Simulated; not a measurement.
# NbCuN2 (partly substituted structure): how the settings move a single-point run, part 2 of 2

Question: which choices in the input matter for NbCuN2 (partly substituted structure)?

Reference level DFT PBE+U, plane waves, PAW, scalar-relativistic, collinear spin.

### Step 5. Variant: xc revpbe

The input, input.yaml:

```yaml
crystal:
  lattice:
    - [3.155066, 0.005196, 0.007949]
    - [-1.573033, 2.722593, -0.001599]
    - [0.011734, -1.811708, 5.839453]
  atoms:
    - { symbol: Nb, position: [0.50258, 0.995227, 0.499957] }
    - { symbol: Cu, position: [0.005495, 0.01505, 0.006933] }
    - { symbol: "N", position: [0.126665, 0.251056, 0.341918] }
    - { symbol: "N", position: [0.868961, 0.77391, 0.640553] }
kpoints:
  mp_grid: { grid: [7, 7, 3], shift: [0.0, 0.0, 0.0] }
magnetization:
  spin_polarized: true
scf:
  occupations: { method: cold, width: 0.2155 }
hamiltonian:
  pseudopotentials: { kind: paw }
  xc: revpbe
  hubbard:
    projectors: all-electron-ortho-atomic
    sites:
      - { species: Cu, l: d, u_eff: 2.19 }
      - { species: Nb, l: d, u_eff: 3.69 }
    double_counting: amf
basis:
  ecutwfc: 420
output:
  forces: true
  stress: true
  eigenvalues: true
```

Launch:

```sh
$ dft run input.yaml --threads 1 --pin off --max-ram 2560MiB --backend cpu --events-out ev --progress --plain --runs-dir out
```

The program printed:

```text
Warning: RAYON_NUM_THREADS=1 ignored (pool sized by the plan → 1); use --threads N
Nb: projections on atomic orbitals take those of the free atom [Ar 3d10] 4s2 4p6 4d4 5s1, of charge +0.00 (hamiltonian.pseudopotentials.projection_atoms); the dataset's partial waves leave at most 4.9e-6 of an orbital's norm unspanned inside its sphere
Cu: projections on atomic orbitals take those of the free atom [Ne] 3s2 3p6 3d10 4s1, of charge +0.00 (hamiltonian.pseudopotentials.projection_atoms); the dataset's partial waves leave at most 2.0e-6 of an orbital's norm unspanned inside its sphere
N: projections on atomic orbitals take those of the free atom [He] 2s2 2p3, of charge +0.00 (hamiltonian.pseudopotentials.projection_atoms); the dataset's partial waves leave at most 9.3e-9 of an orbital's norm unspanned inside its sphere
band count auto-derived: 27 (N_el = 42.0; filled up to band 21; 26 by the electrons, moments and atoms)
Engine: dft, aarch64-unknown-linux-gnu
Pseudopotentials: kind: paw
Pseudopotential: Nb, paw, valence charge 13, recommended cutoff 420 eV (normal), Nb.paw
Pseudopotential: Cu, paw, valence charge 19, recommended cutoff 420 eV (normal), Cu.paw
Pseudopotential: N, paw, valence charge 5, recommended cutoff 420 eV (normal), N.paw
Functional definition: revPBE
  parameter kappa = 1.245
  parameter beta = 0.06672455060314922
  exchange = pbe_x(kappa = kappa, mu = beta*pi^2/3)
  correlation = pbe_c(beta = beta)
Crystal: 4 atoms, lattice volume = 50.222 Å³
Basis set: ecut = 420 eV, 991 PW (Γ), exchange–correlation on 48×48×90 points (8 copies of the dense FFT grid, shifted against one another)
Bands: 27, of which v1, the nominal top of the filled ones, is band 21 counted from 1 (20 counted from 0)
Symmetry: 1 space group operations
Space group: P1 (ITA 1), of the structure as read, at distance tolerance 3.7e-5 Å
k-points: 74 of 147 (time reversal used)
Non-local potential: Nb, projectors of the file, l = 0: 3, l = 1: 2, l = 2: 2, l = 3: 1
Non-local potential: Cu, projectors of the file, l = 0: 3, l = 1: 2, l = 2: 3, l = 3: 1
Non-local potential: N, projectors of the file, l = 0: 2, l = 1: 2, l = 2: 1
PAW form: soft (Blöchl's): semilocal exchange-correlation on the pseudo side does not see the compensation charge
PAW frozen core: Nb, regenerated for the run's functional, and the local potential with it (the file was generated under x = pbe(κ = 0.804, μ = 0.2195149727645171), c = pbe(β = 0.06672455060314922))
PAW frozen core: Cu, regenerated for the run's functional, and the local potential with it (the file was generated under x = pbe(κ = 0.804, μ = 0.2195149727645171), c = pbe(β = 0.06672455060314922))
PAW frozen core: N, regenerated for the run's functional, and the local potential with it (the file was generated under x = pbe(κ = 0.804, μ = 0.2195149727645171), c = pbe(β = 0.06672455060314922))
PAW one-centre angular grid: Nb, 590 points (default); XC on 64 Gauss nodes
PAW one-centre angular grid: Cu, 590 points (default); XC on 64 Gauss nodes
PAW one-centre angular grid: N, 110 points (default); XC on 64 Gauss nodes
Initial density: superposition of atomic densities (chi_scale 0.1, normalization cell, long waves kept (reshape's long-wave potential 0.11 eV rms))
Initial wavefunctions: pseudopotential atomic-orbital guess
Functional: x = revpbe(κ = 1.245, μ = 0.2195149727645171), c = pbe(β = 0.06672455060314922)
SCF iter   1: F=—  HF=-11959.752029 eV  |F-HF|=—  |Δ(HF+E_count)|=         —  Δρ=7.88e-2 (↑7.88e-2 ↓7.88e-2)  dr2=1.33e1  dr2_m=0.00e0  M=0.000 μB ∫|m|=0.000 μB  β_m=0.30  ethr=3.10e-3  ⟨swp⟩=5.1  Hψ=7595  notcnv=0
preconditioner: auto → none  [insulator: Δε(μ)=0.951 eV  Ē_g=9.363 eV  σ=0.215 eV  W_gap=1.00  n_scr=16 (ndim 8)  ℏωp=26.7 eV  f_vac=0.000  D(μ)=0.00/eV (n_scr^D=0)  ε∞_Penn≈9.1]
SCF iter   2: F=—  HF=-11957.137198 eV  |F-HF|=—  |Δ(HF+E_count)|=    2.62e0  S|Δr|=   7.48e-3  Δρ=3.73e-2 (↑3.73e-2 ↓3.73e-2)  dr2=1.77e0  dr2_m=0.00e0  M=0.000 μB ∫|m|=0.000 μB  β_m=0.28  ethr=3.10e-3  ⟨swp⟩=3.0  Hψ=4407  notcnv=0  defer=96
SCF iter   3: F=—  HF=-11954.463958 eV  |F-HF|=—  |Δ(HF+E_count)|=    2.61e0  S|Δr|=   1.26e-1  Δρ=1.23e-1 (↑4.03e-2 ↓1.23e-1)  dr2=8.33e0  dr2_m=2.01e0  M=2.385 μB ∫|m|=2.385 μB  ethr=3.10e-3  ⟨swp⟩=2.0  Hψ=3383  notcnv=0  defer=104
Mixer restart at iter 3: flushing history
SCF iter   4: F=—  HF=-11956.411990 eV  |F-HF|=—  |Δ(HF+E_count)|=         —  Δρ=7.74e-2 (↑7.74e-2 ↓4.77e-2)  dr2=6.33e-1  dr2_m=1.65e0  M=0.028 μB ∫|m|=0.224 μB  β_m=0.28  ethr=3.10e-3  ⟨swp⟩=4.1  Hψ=7972  notcnv=0  defer=12
SCF iter   5: F=—  HF=-11956.651124 eV  |F-HF|=—  |Δ(HF+E_count)|=   2.53e-1  S|Δr|=   2.70e-2  Δρ=5.56e-2 (↑4.09e-2 ↓5.56e-2)  dr2=3.59e-1  dr2_m=9.72e-1  M=-0.000 μB ∫|m|=0.161 μB  β_m=0.44  ethr=1.51e-3  ⟨swp⟩=2.2  Hψ=6647  notcnv=0  defer=138
SCF iter   6: F=—  HF=-11956.978219 eV  |F-HF|=—  |Δ(HF+E_count)|=   3.14e-1  S|Δr|=   2.70e-2  Δρ=5.35e-2 (↑5.35e-2 ↓1.64e-2)  dr2=1.43e0  dr2_m=3.06e-1  M=0.006 μB ∫|m|=0.139 μB  β_m=0.48  ethr=8.54e-4  ⟨swp⟩=2.0  Hψ=8755  notcnv=0  defer=229
SCF iter   7: F=—  HF=-11956.925560 eV  |F-HF|=—  |Δ(HF+E_count)|=   5.26e-2  S|Δr|=   6.34e-5  Δρ=5.08e-3 (↑5.08e-3 ↓4.23e-3)  dr2=3.01e-2  dr2_m=1.06e-3  M=0.000 μB ∫|m|=0.038 μB  β_m=0.45  ethr=8.54e-4  ⟨swp⟩=2.1  Hψ=7092  notcnv=0  defer=209
Mixer restart at iter 7: flushing history
SCF iter   8: F=—  HF=-11956.922871 eV  |F-HF|=—  |Δ(HF+E_count)|=         —  Δρ=1.81e-3 (↑1.81e-3 ↓1.81e-3)  dr2=6.14e-3  dr2_m=0.00e0  M=0.000 μB ∫|m|=0.000 μB  β_m=0.45  ethr=7.16e-5  ⟨swp⟩=5.4  Hψ=5211  notcnv=0  defer=88
SCF iter   9: F=—  HF=-11956.924606 eV  |F-HF|=—  |Δ(HF+E_count)|=   1.76e-3  S|Δr|=   5.86e-5  Δρ=2.94e-3 (↑2.94e-3 ↓2.94e-3)  dr2=1.46e-2  dr2_m=0.00e0  M=0.000 μB ∫|m|=0.000 μB  β_m=0.28  ethr=1.46e-5  ⟨swp⟩=2.0  Hψ=3168  notcnv=0  defer=91  recentre
SCF iter  10: F=—  HF=-11956.922152 eV  |F-HF|=—  |Δ(HF+E_count)|=   2.49e-3  S|Δr|=   6.88e-5  Δρ=7.35e-4 (↑7.35e-4 ↓7.35e-4)  dr2=7.57e-4  dr2_m=0.00e0  M=0.000 μB ∫|m|=0.000 μB  β_m=0.37  ethr=1.46e-5  ⟨swp⟩=2.0  Hψ=2625  notcnv=0  defer=91
SCF iter  11: F=—  HF=-11956.922175 eV  |F-HF|=—  |Δ(HF+E_count)|=   2.55e-5  S|Δr|=   5.47e-6  Δρ=3.20e-4 (↑3.20e-4 ↓3.20e-4)  dr2=2.34e-4  dr2_m=0.00e0  M=0.000 μB ∫|m|=0.000 μB  β_m=0.32  ethr=1.80e-6  ⟨swp⟩=2.0  Hψ=2507  notcnv=0  defer=91
SCF iter  12: F=—  HF=-11956.922167 eV  |F-HF|=—  |Δ(HF+E_count)|=   1.26e-5  S|Δr|=   8.73e-6  Δρ=5.83e-5 (↑5.83e-5 ↓5.83e-5)  dr2=3.75e-6  dr2_m=0.00e0  M=0.000 μB ∫|m|=0.000 μB  β_m=0.34  ethr=5.57e-7  ⟨swp⟩=2.0  Hψ=2616  notcnv=0  defer=91
SCF iter  13: F=—  HF=-11956.922168 eV  |F-HF|=—  |Δ(HF+E_count)|=   9.24e-7  S|Δr|=   1.22e-6  Δρ=3.31e-5 (↑3.31e-5 ↓3.31e-5)  dr2=1.22e-6  dr2_m=0.00e0  M=0.000 μB ∫|m|=0.000 μB  β_m=0.46  ethr=8.94e-9  ⟨swp⟩=2.0  Hψ=2789  notcnv=0  defer=91
SCF iter  14: F=—  HF=-11956.922170 eV  |F-HF|=—  |Δ(HF+E_count)|=   1.32e-6  S|Δr|=   7.59e-7  Δρ=1.20e-5 (↑1.20e-5 ↓1.20e-5)  dr2=3.26e-7  dr2_m=0.00e0  M=0.000 μB ∫|m|=0.000 μB  β_m=0.41  ethr=2.90e-9  ⟨swp⟩=2.0  Hψ=2963  notcnv=0  defer=91
SCF iter  15: F=-11956.922170 eV  HF=-11956.922170 eV  |F-HF|=7.05e-9  |Δ(HF+E_count)|=   2.92e-8  S|Δr|=   3.66e-7  Δρ=3.89e-6 (↑3.89e-6 ↓3.89e-6)  dr2=2.24e-8  dr2_m=0.00e0  M=0.000 μB ∫|m|=0.000 μB  β_m=0.50  ethr=2.38e-10  ⟨swp⟩=8.2  Hψ=7593  notcnv=0
Mixer restart at iter 15: flushing history
SCF iter  16: F=—  HF=-11956.922221 eV  |F-HF|=—  |Δ(HF+E_count)|=         —  Δρ=1.22e-6 (↑1.22e-6 ↓1.22e-6)  dr2=1.48e-9  dr2_m=0.00e0  M=0.000 μB ∫|m|=0.000 μB  β_m=0.50  ethr=5.34e-11  ⟨swp⟩=2.4  Hψ=2956  notcnv=0
SCF iter  17: F=-11956.922221 eV  HF=-11956.922221 eV  |F-HF|=1.55e-9  |Δ(HF+E_count)|=  8.29e-10  S|Δr|=  6.96e-10  Δρ=1.01e-6 (↑1.01e-6 ↓1.01e-6)  dr2=1.89e-9  dr2_m=0.00e0  M=0.000 μB ∫|m|=0.000 μB  ethr=3.52e-12  ⟨swp⟩=2.7  Hψ=3972  notcnv=0
SCF 1 converged in 17 iterations: F = -11956.922221 eV  dr2 = 1.89e-9
this state was not tested for a lower state beside it, because cold or Methfessel-Paxton smearing, or corrected tetrahedra, fill the levels in a way that the test cannot read (fill_not_monotonic; see scf.lower_state_search)
SCF converged after 17 iterations
Magnetization: 0.0000 μB (21.0000 up, 21.0000 down)
Absolute magnetization: 0.0000 μB (∫|ρ↑−ρ↓|)
Spin contamination: 0.0000 ħ² per cell (⟨S²⟩ above its minimum at these occupations)
Per-site moments (μB) at R_I (Å): [(0.0, 0.7911346594212741), (0.0, 0.8073073390164087), (0.0, 0.8073073390164087), (0.0, 0.7911346594212741)]
Free energy (F): -11956.922221 eV
F+E_penalty+E_count: -11956.922222 eV  (lagrangian_ev)
Harris-Foulkes:  -11956.922221 eV  (|F-HF|=1.55e-9)
Internal energy: -11956.922221 eV  (E = F + TS)
E sigma→0 (E₀):  -11956.922221 eV
Entropy (-TS):   0.000000 eV (0.000 meV/atom)
Fermi energy:    12.863230 eV
Smearing:        width narrowed from 0.2155 eV (input) to 0.1810 eV after iteration 15, whose occupations did not sum to the number of electrons (Fermi level in a gap)
Step filling:    the computed levels leave a gap of 1.2931 eV = 7.1 smearing widths at the electron count; against every level under it full and every level over it empty, smearing changes F+E_penalty+E_count by +8.03e-8 meV and its σ→0 estimate by -3.28e-6 meV
--- Per-component energies (eV) ---
  E_band       = -542.695788
  E_kinetic    = 962.490625
  E_local      = -6245.050344  (includes V_loc(G=0)·N_el)
  E_nonlocal   = 602.130442
  E_hartree    = 2612.554029
  E_xc         = -386.227700
  E_vxc        = -481.714635  (∫ρ·V_xc dr)
  E_hubbard    = -0.130721  (on-site DFT+U / exact-exchange correction)
  E_vhub       = -0.261445  (the Hubbard potential's part of the band-sum identity)
  E_paw        = -5005.880590  (= ΣΔE_a)
  E_vpaw       = -605.396072  (= ΣTr[D̂ρ^β])
  E_aug_tail   = 0.000526  (compensation charges beyond the density's cutoff)
  E_ewald      = -4496.688941
  E_core_change = -0.119545  (= ΣΔE_core)
  E_smearing   = 0.000000  (= −TS)
  E_closure    = 0.000000  (closes the sum)
  E_count      = -0.000001  (occupations off the electron count; not in F)
  Σ components = -11956.922221   (vs F -11956.922221, Δ=0.00e0)
DFT+U double counting: amf (around mean field; hamiltonian.hubbard.double_counting)
--- Forces (eV/Å), atoms counted from 1 ---
  atom   1  Nb    -0.58900347     0.63832547    -0.37436269
  atom   2  Cu    -0.08451726     0.07868020    -0.50239579
  atom   3  N     -0.42173182    -0.54910869    -4.62425845
  atom   4  N      1.09525478    -0.16790036     5.50100182
  max |Σ_I F_I| component: 1.51e-5 eV/Å
--- Stress (GPa, compression-positive) ---
       23.446082      -2.800756       3.805111
       -2.800756      24.147234       1.080682
        3.805111       1.080682       7.097587
  P = ⅓ Tr σ = 18.2303 GPa (182.303 kbar)
--- Band table (eV; the first three rows and the last of 148) ---
  k-point 0 ↑: bands = ["-99.4990", "-56.9755", "-56.7616", "-56.7579", "-43.2584", "-19.4682", "-19.1311", "-19.0864", "-3.4868", "-0.4367", "5.4864", "6.0566", "6.1033", "9.3483", "9.9762", "10.4389", "10.4501", "10.6008", "10.6325", "11.6030", "11.7355", "13.5585", "13.7341", "13.7899", "16.8759", "20.4670", "21.1094"]
  k-point 1 ↑: bands = ["-99.4993", "-56.9755", "-56.7616", "-56.7578", "-43.2582", "-19.4685", "-19.1311", "-19.0864", "-3.4221", "-0.6088", "6.0187", "6.1178", "6.2514", "8.5475", "9.6217", "10.2725", "10.3009", "10.4477", "10.4592", "11.9471", "12.0964", "13.5457", "13.7537", "14.9291", "16.5943", "19.9155", "20.9297"]
  k-point 2 ↑: bands = ["-99.4991", "-56.9755", "-56.7620", "-56.7588", "-43.2429", "-19.4397", "-19.2892", "-19.1389", "-3.0661", "-0.8499", "5.7800", "6.3331", "6.4461", "9.3638", "10.0510", "10.3837", "10.4379", "10.5157", "10.5672", "10.9390", "11.2202", "13.8821", "14.3072", "14.6265", "16.8104", "19.3981", "20.8035"]
  k-point 73 ↓: bands = ["-99.4995", "-56.9751", "-56.7658", "-56.7595", "-43.1844", "-19.7882", "-19.3687", "-19.3209", "-2.1583", "-1.2095", "6.1187", "7.1403", "7.9761", "8.4735", "9.5728", "10.1169", "10.4031", "10.6178", "10.7701", "10.9781", "11.8699", "14.0727", "14.9075", "15.1132", "16.3077", "19.1979", "19.5545"]
Occupation matrices written to <dir>
```

Wall time 22 s (1 thread of Arm Neoverse V2, shared host); peak memory 0.54 GiB.

After a change of functional the difference of the totals has no physical meaning; the pressure goes from 15.5 to 18.2 GPa and the largest force goes from 5.57 to 5.61 eV/Å. At this fixed cell a higher pressure means that this functional prefers a larger volume than the reference.

### Step 6. Changed: symmetry.detect false, scf.algorithm direct_min, ecutwfc 300 eV

The input, input.yaml:

```yaml
crystal:
  lattice:
    - [3.155066, 0.005196, 0.007949]
    - [-1.573033, 2.722593, -0.001599]
    - [0.011734, -1.811708, 5.839453]
  atoms:
    - { symbol: Nb, position: [0.50258, 0.995227, 0.499957] }
    - { symbol: Cu, position: [0.005495, 0.01505, 0.006933] }
    - { symbol: "N", position: [0.126665, 0.251056, 0.341918] }
    - { symbol: "N", position: [0.868961, 0.77391, 0.640553] }
  symmetry: { detect: false }
kpoints:
  mp_grid: { grid: [7, 7, 3], shift: [0.0, 0.0, 0.0] }
magnetization:
  spin_polarized: true
scf:
  occupations: { method: cold, width: 0.2155 }
  algorithm: direct_min
hamiltonian:
  pseudopotentials: { kind: paw }
  xc: pbe
  hubbard:
    projectors: all-electron-ortho-atomic
    sites:
      - { species: Cu, l: d, u_eff: 2.19 }
      - { species: Nb, l: d, u_eff: 3.69 }
    double_counting: amf
basis:
  ecutwfc: "300 eV"
output:
  forces: true
  stress: true
  eigenvalues: true
```

Launch:

```sh
$ dft run input.yaml --threads 1 --pin off --max-ram 2560MiB --backend cpu --events-out ev --progress --plain --runs-dir out
```

The program printed (excerpt; [...] marks lines left out):

```text
Warning: basis.ecutwfc = 300 eV is below the records' recommended 420 eV, and the density's cutoff is lower with it unless basis.ecutrho_ratio is high enough to keep the records' density cutoff: compare with a run at a higher cutoff
Warning: RAYON_NUM_THREADS=1 ignored (pool sized by the plan → 1); use --threads N
Nb: projections on atomic orbitals take those of the free atom [Ar 3d10] 4s2 4p6 4d4 5s1, of charge +0.00 (hamiltonian.pseudopotentials.projection_atoms); the dataset's partial waves leave at most 4.9e-6 of an orbital's norm unspanned inside its sphere
Cu: projections on atomic orbitals take those of the free atom [Ne] 3s2 3p6 3d10 4s1, of charge +0.00 (hamiltonian.pseudopotentials.projection_atoms); the dataset's partial waves leave at most 2.0e-6 of an orbital's norm unspanned inside its sphere
[...]
Entropy (-TS):   0.000000 eV (0.000 meV/atom)
Fermi energy:    12.733376 eV
Smearing:        width narrowed from 0.2155 eV (input) to 0.1810 eV after iteration 9, whose occupations did not sum to the number of electrons (Fermi level in a gap)
Step filling:    the computed levels leave a gap of 1.2889 eV = 7.1 smearing widths at the electron count; against every level under it full and every level over it empty, smearing changes F+E_penalty+E_count by +9.39e-8 meV and its σ→0 estimate by -3.42e-6 meV
[...]
DFT+U double counting: amf (around mean field; hamiltonian.hubbard.double_counting)
--- Forces (eV/Å), atoms counted from 1 ---
  atom   1  Nb    -0.55645735     0.58058284    -0.35944629
  atom   2  Cu    -0.08480293     0.07770363    -0.42135590
  atom   3  N     -0.42899600    -0.50832655    -4.57536494
  atom   4  N      1.07025630    -0.14995956     5.35616827
[...]
--- Stress (GPa, compression-positive) ---
       20.321872      -2.706387       3.756744
       -2.706387      20.893276       1.015213
        3.756744       1.015213       3.983230
  P = ⅓ Tr σ = 15.0661 GPa (150.661 kbar)
--- Band table (eV; the first three rows and the last of 148) ---
[... band rows left out ...]
[...]
Occupation matrices written to <dir>
```

It took 43 s on 1 thread of Arm Neoverse V2, shared host; peak memory 0.64 GiB.

Changing the use of symmetry, solver and cutoff moves the energy by +211.6 meV/atom, and the pressure goes from 15.5 to 15.1 GPa and the largest force goes from 5.57 to 5.46 eV/Å. The lower cutoff gives the higher energy: the smaller basis describes the state less well. The log warns that the cutoff is under what these potentials recommend, so the shift is basis error. Cost: 11 SCF cycles against 17, 43 s against 23 s. The variant is not converged in its settings.

### Step 7. Side by side

What follows sums up all 2 parts.

```tsv
run	ending	energy change	pressure (GPa)	gap (eV)	force (eV/Å)	cycles	time
reference	converged	0	15.5	1.27	5.57	17	23 s
1: occupations.method gaussian, occupations.width 0.001, xc lda	converged	not comparable	4.8	1.21	5.35	16	23 s
2: ecutwfc 200 eV	converged	+5.76 eV/atom	26.9	1.39	6.34	17	12 s
3: xc revpbe	converged	not comparable	18.2	1.29	5.61	17	22 s
4: symmetry.detect false, scf.algorithm direct_min, ecutwfc 300 eV	converged	+211.6 meV/atom	15.1	1.29	5.46	11	43 s
```

Times don't compare one to one where runs were asked for different outputs or read a saved state (see the inputs); cycles may leave out searches for a lower state.

Residual by cycle in the longest SCF loop of each run; runs are numbered as in the table. The quantity is the density residual dr2, in eV.

```tsv
cycle	reference	run 1	run 2	run 3	run 4
1	13.7	13.3	15.8	13.3	13.2
2	1.99	2.47	5.53	1.77	11.2
4	0.609	0.491	1.12	0.633	3.4e-4
5	0.325	0.215	0.746	0.359	5.5e-6
7	0.0277	0.0433	0.166	0.0301	3.6e-9
8	0.00587	0.00767	0.0327	0.00614	1.3e-10
10	7.3e-4	8.4e-4	0.00126	7.6e-4	1.1e-11
11	1.6e-4	1.6e-4	7.9e-4	2.3e-4	1.5e-12
13	1.0e-6	1.0e-6	4.5e-6	1.2e-6	-
14	4.5e-7	2.6e-7	9.1e-6	3.3e-7	-
16	1.1e-9	2.2e-9	1.1e-9	1.5e-9	-
17	1.5e-9	-	4.1e-10	1.9e-9	-
```

**Reading.** Of the converged runs whose energies compare with the reference's, «ecutwfc 200 eV» moves the energy most (+5.76 eV/atom) and «symmetry.detect false, scf.algorithm direct_min, ecutwfc 300 eV» least (+211.6 meV/atom). Runs 2 and 4 ran under the cutoff that the potentials recommend, as the log warns, so basis error is mixed into their values. The structure is not at rest: the sound run finds 16 GPa, so these are no properties of the relaxed crystal. 

The reference is no final answer either: the structure is made up and not relaxed.
